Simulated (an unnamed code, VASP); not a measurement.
**Two plane-wave programs on GaP**

INCAR

```
  PREC = Accurate
  ENCUT = 520
  EDIFF = 1E-6
  ISMEAR = 0
  SIGMA = 0.05
  LREAL = F
  LASPH = T
  NELM = 100
  ALGO = Fast
  ISIF = 2
  LWAVE = F
  LCHARG = F
  LDIPOL = T
  IDIPOL = 3
  DIPOL = 0.5 0.5 0.368
  GGA = PE
  IVDW = 12
  NBANDS = 26
```

KPOINTS

```
Automatic mesh
0
Gamma
  9 9 1
```

Contents of POSCAR:

```
GaP
1.0
    3.8812078870      0.0000000000      0.0000000000
   -1.9406039435      3.3612246275      0.0000000000
    0.0000000000      0.0000000000     18.2936108816
Ga P
2 2
Direct
    0.3333333333      0.6666666667      0.2676784519
    0.8333333333      0.6666666667      0.4894392332
    0.6666666667      0.3333333333      0.2459875215
    0.5000000000      1.0000000000      0.4677483027
```

Input for the unnamed code:

```yaml
crystal:
  lattice:
    - [3.881207887, 0.0, 0.0]
    - [-1.9406039435, 3.3612246275, 0.0]
    - [0.0, 0.0, 18.2936108816]
  atoms:
    - { symbol: Ga, position: [0.3333333333, 0.6666666667, 0.2676784519] }
    - { symbol: P, position: [0.6666666667, 0.3333333333, 0.2459875215] }
    - { symbol: Ga, position: [0.8333333333, 0.6666666667, 0.4894392332] }
    - { symbol: P, position: [0.5, 1.0, 0.4677483027] }
basis:
  ecutwfc: 420
kpoints:
  mp_grid: { grid: [9, 9, 1] }
hamiltonian:
  xc: pbe
  pseudopotentials: { kind: paw, paw: { folder: soft_1 } }
  dispersion: d3bj
scf:
  occupations: { method: gaussian, width: 0.05 }
output:
  forces: true
  eigenvalues: true
efield:
  axis: 3
  dipole_correction: true
  ramp_width: 0.04
```

Alike in both runs: task single point; functional PBE; dispersion D3(BJ); k mesh 9 × 9 × 1; occupations gaussian, width 0.05 eV; no spin polarisation.

```csv
,VASP,unnamed code
version,VASP 6.6.1,unnamed code
potentials or method,"VASP PAW PBE potentials, release 64 (Ga_d, P)","scalar-relativistic, plane waves, PAW"
plane-wave cutoff (eV),520,420
valence electrons in the cell,36,36
```

The unnamed code gave:

- gap on the k mesh at the Fermi level (eV): 0.88
- least direct gap on the mesh (eV): 1.26
- rms of the force components (eV/Å): 0.046

Task: Estimate VASP's values.

Result: gap on the k mesh at the Fermi level (eV): 0.90; least direct gap on the mesh (eV): 1.27; rms of the force components (eV/Å): 0.047.

The functional is the same, so the differences come from potentials, cutoffs and numerics.

Cost of the runs:

|  | unnamed code | VASP |
| --- | --- | --- |
| wall time | 6.7 s | not given |
| run on | 1 thread | 1 core |
| processor | AMD EPYC 9R45 (Zen 5) | Intel Xeon Platinum 8559C (Emerald Rapids) |
| launch command | `dft run input.yaml --threads 1 --pin off --max-ram 3072MiB --backend cpu --events-out ev --progress --plain --runs-dir out` | `mpirun -np 1 vasp_std > vasp.out` |

Each run was timed once on a host shared with other jobs, which can slow it. A run may also have computed things that aren't shown. The unnamed code was a development build. These times show the scale of the cost.
